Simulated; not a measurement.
# Si7Mo under compression: one row to predict

The cell was found from a proposed guess, not taken from experiment.

The calculation used DFT PBE, scalar-relativistic, plane waves, PAW. Plane waves to 420 eV, a 10×10×4 mesh through Γ for the 8-atom cell and 0.10 eV Gaussian smearing; no spin polarisation.

```
Si Mo
1.0
     3.28384    0.00000    0.00000
     0.00000    3.28384    0.00000
     0.00000    0.00000   10.56022
Si Mo
7 1
Direct
  0.00000 0.00000 0.25046
  0.50000 0.50000 0.35812
  0.00000 0.00000 0.74954
  0.50000 0.50000 0.64188
  0.50000 0.50000 0.87950
  0.50000 0.50000 0.12050
  0.00000 0.00000 0.50000
  0.00000 0.00000 0.00000
```

The cell was set to several volumes, with shape and atoms relaxed at each where symmetry leaves them free. Pressure is positive in compression, and energies count from the lowest row. No row has a gap on its mesh.

| row | V (Å³/atom) | P (GPa) | ΔE (meV/atom) |
| --- | --- | --- | --- |
| 1 | 12.527 | 19.96 | 93.8 |
| 2 | 12.954 | 13.56 | 49.4 |
| 3 | 13.381 | ? | ? |
| 4 | 13.808 | 3.79 | 4.9 |
| 5 | 14.235 | 0.00 | 0.0 |
| 6 | 14.662 | -3.17 | 4.5 |
| 7 | 15.089 | -5.77 | 16.6 |
| 8 | 15.658 | -8.58 | 42.3 |

Question: Find B = −V·ΔP/ΔV from rows 4 and 6 and from rows 1 and 2, and from the two its slope B′ and its value B0 at zero pressure.

Answer: Rows 4 and 6 give −(13.808 + 14.662)/2 × (-3.17 − (3.79))/(14.662 − 13.808) = 116.0 GPa at a mean pressure of 0.31 GPa. Rows 1 and 2 give −(12.527 + 12.954)/2 × (13.56 − (19.96))/(12.954 − 12.527) = 191.0 GPa at a mean pressure of 16.76 GPa. So B′ = (191.0 − 116.0)/(16.76 − (0.31)) = 4.56 and B0 = 116.0 − 4.56 × (0.31) = 114.6 GPa. A third-order Birch–Murnaghan fit to all the energies gives B0 = 114.3 GPa and B′ = 4.9.

Question: Estimate the pressure and energy of row 3.

Answer: From row 5, V0 = 14.235 × (1 + (0.00)/114.6) = 14.235 Å³/atom. Murnaghan's form P = (B0/B′)·[(V0/V)^B′ − 1] gives (114.6/4.56) × [(14.235/13.381)^4.56 − 1] = 8.19 GPa; the computed pressure is 8.21 GPa, so the estimate is off by -0.02 GPa. The work of compression from row 4, with the mean of the two pressures, gives ΔE = 4.9 + (8.19 + 3.79)/2 × (13.808 − 13.381)/160.2 × 1000 = 20.9 meV/atom (1 eV/Å³ = 160.2 GPa); the computed value is 20.7 meV/atom.

All volumes keep the k mesh of the relaxed cell. A later test with randomly moved atoms came back to the same energy, though modes that don't fit the test's cell weren't probed.

The cell stiffens steadily as it shrinks: pressure climbs faster on compression than it falls on expansion, as expected when overlap repulsion and electronic kinetic energy outgrow the bonding attraction. The close match for row 3 shows a smooth equation of state between its neighbours, but as an interpolation it says little about pressures beyond the table. The slope of 4.56 lies below the fitted 4.9 probably because it averages over a wide pressure range, and B′ normally falls under compression.

The absence of a gap fits the structure, in which silicon is packed far more densely than in its open, four-coordinate diamond form and its bonding is probably delocalised. The modulus is well below that of MoSi2, plausibly because stiff Mo d–Si p bonds are diluted by softer Si–Si contacts. MoSi2 is the most silicon-rich compound established in the ambient-pressure Mo–Si system, so decomposition into it and silicon is the natural competitor, which energies relative to this cell's own minimum cannot test.

Wall times with 8 atoms in the input, where recorded: PBE cell relaxation (2 runs), 20 to 64 s each; PBE fixed-volume relaxation (7 runs), 42 to 61 s each. They ran on one thread of Intel Xeon Platinum 8488C (Sapphire Rapids). Launch command: `dft run input.yaml --threads 1 --pin off --max-ram 2560MiB --backend cpu --events-out ev --progress --plain --runs-dir out`. This isn't a like-for-like benchmark. The hosts were shared with other jobs. The program was a development build.
